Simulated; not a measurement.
**LiF: one input, then a changed one**

The cell was built from the rocksalt type and relaxed in the same program, and has space group Fm-3m; it needn't be a known or the stable phase.

First run: DFT, LDA, PAW with the program's default frozen-core files, scalar-relativistic.

Command: `dft run input.yaml --threads 1 --pin off --max-ram 2048MiB --backend cpu --events-out ev --progress --plain --runs-dir out` The run took about 2.2 s on 1 thread of a shared machine.

```yaml
crystal:
  lattice:
    - [0.0, 2.0340519226, 2.0340519226]
    - [2.0340519226, 0.0, 2.0340519226]
    - [2.0340519226, 2.0340519226, 0.0]
  atoms:
    - { symbol: Li, position: [0.0, 0.0, 0.0] }
    - { symbol: F, position: [0.5, 0.5, 0.5] }
kpoints:
  mp_grid: { grid: [14, 14, 14] }
  band_path:
    path:
      - [0.0, 0.0, 0.0]
      - [0.5, 0.0, 0.5]
      - [0.625, 0.25, 0.625]
      - [0.375, 0.375, 0.75]
      - [0.0, 0.0, 0.0]
      - [0.5, 0.5, 0.5]
      - [0.5, 0.25, 0.75]
      - [0.5, 0.0, 0.5]
    npoints: 5
scf:
  occupations: { method: fermi_dirac, width: 0.03 }
hamiltonian:
  xc: lda
  pseudopotentials: { kind: paw }
output:
  forces: true
  stress: true
  eigenvalues: true
  efg: { contact_densities: true }
```

Result: converged; pressure -8.07 GPa; gap on the k mesh 8.58 eV; 6 SCF iterations.

The input is then changed:

```diff
@@ -8,5 +8,5 @@
     - { symbol: F, position: [0.5, 0.5, 0.5] }
 kpoints:
-  mp_grid: { grid: [14, 14, 14] }
+  mp_grid: { grid: [7, 7, 7] }
   band_path:
     path:
```

Q: Predict the outcome of the changed run.

A: It converged; energy at zero smearing -0.1 meV/atom from the first run; pressure -8.07 GPa; gap on the k mesh 8.58 eV (the mesh can miss the band edges); 6 SCF iterations.

The results part of its log:

```
SCF 1 converged in 6 iterations: F = -998.644161 eV  dr2 = 5.44e-11
  greatest PAW one-centre occupation: 1.000 electrons in one spin orbital (limit 2), on the Li atom at site 0 (counted from 0), in its partial waves of l = 0
NSCF: frozen V_eff on 36 k-points
SCF converged after 6 iterations
Free energy (F): -998.644161 eV
Harris-Foulkes:  -998.644161 eV  (|F-HF|=2.15e-11)
Internal energy: -998.644161 eV  (E = F + TS)
E sigma→0 (E₀):  -998.644161 eV
Fermi energy:    4.675735 eV
--- Per-component energies (eV) ---
  E_band       = -120.966204
  E_kinetic    = 228.130350
  E_local      = -647.596621  (includes V_loc(G=0)·N_el)
  E_nonlocal   = 42.815977
  E_hartree    = 225.119272
  E_xc         = -89.447251
  E_vxc        = -115.907184  (∫ρ·V_xc dr)
  E_paw        = -206.143906  (= ΣΔE_a)
  E_vpaw       = -78.649626  (= ΣTr[D̂ρ^β])
  E_aug_tail   = 0.002203  (compensation charges beyond the density's cutoff)
  E_ewald      = -551.637436
  E_core_change = 0.113252  (= ΣΔE_core)
  E_smearing   = -0.000000  (= −TS)
  E_closure    = -0.000000  (closes the sum)
  Σ components = -998.644161   (vs F -998.644161, Δ=0.00e0)
--- Forces (eV/Å), atoms counted from 1 ---
  atom   1  Li    -0.00000000     0.00000000     0.00000000
  atom   2  F      0.00000000    -0.00000000     0.00000000
  max |Σ_I F_I| component: 2.61e-29 eV/Å
--- Stress (GPa, compression-positive) ---
       -8.065980       0.000000       0.000000
        0.000000      -8.065980       0.000000
        0.000000       0.000000      -8.065980
  P = ⅓ Tr σ = -8.0660 GPa (-80.660 kbar)
--- PAW observables at the nuclei: V_zz in 10²¹ V/m², potentials from the cell's mean, atoms counted from 1 ---
  atom   1  Li V_zz =    +0.000000   η = 0.0000   by run symmetry: forbidden
            electrostatic potential = -165.199010 V   contact ρ = 91.264091 e/Å³
  atom   2  F  V_zz =    -0.000000   η = 0.0000   by run symmetry: forbidden
            electrostatic potential = -734.230262 V   contact ρ = 3083.573026 e/Å³
--- Band table (eV; the first three rows and the last of 20) ---
  k-point 0: bands = ["-39.4180", "-19.1540", "0.3466", "0.3466", "0.3466", "8.9284", "23.4217", "23.4217", "23.4217"]
  k-point 1: bands = ["-39.4066", "-19.0790", "-0.2019", "0.3032", "0.3032", "9.4719", "19.7707", "21.6301", "21.6301"]
  k-point 2: bands = ["-39.3810", "-18.9029", "-1.2730", "0.2089", "0.2089", "10.3402", "17.1595", "19.7537", "19.7537"]
  k-point 19: bands = ["-39.3421", "-18.5134", "-1.8503", "-1.4919", "-0.3722", "14.2621", "14.7037", "17.7127", "18.9126"]
```
